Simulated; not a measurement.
## Structure optimisation: iron, diamond

Method: DFT, RPBE, plane waves (420 eV) with PAW, scalar-relativistic. (PAW data from PBE, frozen cores regenerated.)

k-point mesh 11×11×11, Fermi-Dirac smearing 0.05 eV, starting moments 2.50, -2.50 μB. Cell and atoms relax.

Starting structure:

```
CELL_PARAMETERS angstrom
0.00000 2.51451 2.51451
2.51451 0.00000 2.51451
2.51451 2.51451 0.00000
ATOMIC_POSITIONS crystal
Fe 0.12500 0.12500 0.12500
Fe 0.87500 0.87500 0.87500
```

Task: The pressure at the start is -8.5 GPa. By how much does the volume change?

Result: From 15.90 to 14.83 Å³ per atom, -6.7 %. The final cell has a = 4.914 Å.

Task: How much energy does the relaxation gain?

Result: 30.0 meV per atom.

Task: Which magnetic state does it end in?

Result: non-magnetic.

Cost: the RPBE relaxation behind this (2 atoms in its input) took 30 s (wall time) on 2 threads (processor not recorded). The program was a development build.
